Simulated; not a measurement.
Method: DFT PBE, scalar-relativistic, plane waves, PAW. All cells share a 420 eV cutoff and Γ-centred k meshes spaced at most about 0.3 Å⁻¹ (about 0.25 or finer for metals, 2π included). No spin polarisation.

Temperature and zero-point effects are left out.

Problem. Order these relaxed structures of Cs2Ge3 by energy, lowest first, with the energy over the lowest of them.
A.

```cif
data_structure
_symmetry_space_group_name_H-M 'P-6m2'
_symmetry_Int_Tables_number 187
_cell_length_a 5.6851
_cell_length_b 5.6851
_cell_length_c 7.9421
_cell_angle_alpha 90.000
_cell_angle_beta 90.000
_cell_angle_gamma 120.000
_cell_volume 222.30
loop_
_atom_site_label
_atom_site_type_symbol
_atom_site_symmetry_multiplicity
_atom_site_Wyckoff_symbol
_atom_site_fract_x
_atom_site_fract_y
_atom_site_fract_z
_atom_site_occupancy
Cs1 Cs 1 a 0.00000 0.00000 0.00000 1
Cs2 Cs 1 b 0.00000 0.00000 0.50000 1
Ge1 Ge 2 i 0.66667 0.33333 0.15102 1
Ge2 Ge 1 c 0.33333 0.66667 0.00000 1
```

B.

```cif
data_structure
_symmetry_space_group_name_H-M 'R-3m:H'
_symmetry_Int_Tables_number 166
_cell_length_a 4.1290
_cell_length_b 4.1290
_cell_length_c 37.0896
_cell_angle_alpha 90.000
_cell_angle_beta 90.000
_cell_angle_gamma 120.000
_cell_volume 547.60
loop_
_atom_site_label
_atom_site_type_symbol
_atom_site_symmetry_multiplicity
_atom_site_Wyckoff_symbol
_atom_site_fract_x
_atom_site_fract_y
_atom_site_fract_z
_atom_site_occupancy
Cs1 Cs 6 c 0.66667 0.33333 0.92123 1
Ge1 Ge 6 c 0.00000 0.00000 0.82262 1
Ge2 Ge 3 a 0.00000 0.00000 0.00000 1
```

Solution. B (0 meV/atom), A (158 meV/atom). Forms: B R-3m; A P-6m2. Counting Ge atoms around Cs (those within 1.25 times the shortest such distance or 1.15 times the sum of covalent radii; a plus sign parts nearer from farther groups; the shortest distance is added where it is long for a bond; a slash parts the counts of unlike sites): B has Cs 6+3; A has Cs 9/6+6 from 4.3 Å. B holds Ge–Ge nets (shortest 2.51 Å); A holds Ge–Ge pairs (shortest 2.40 Å). Both come from invented guesses. The lowest form computed isn't among them: it has space group Immm (No. 71), 39.2 Å³/atom and lies 209 meV/atom below the best shown. Even the lowest of the cells shown lies +0.19 eV/atom against the elements.

Cells relaxed within their symmetry can be saddle points. Some types were kept out of the candidates beforehand, so the set may lack a known form.
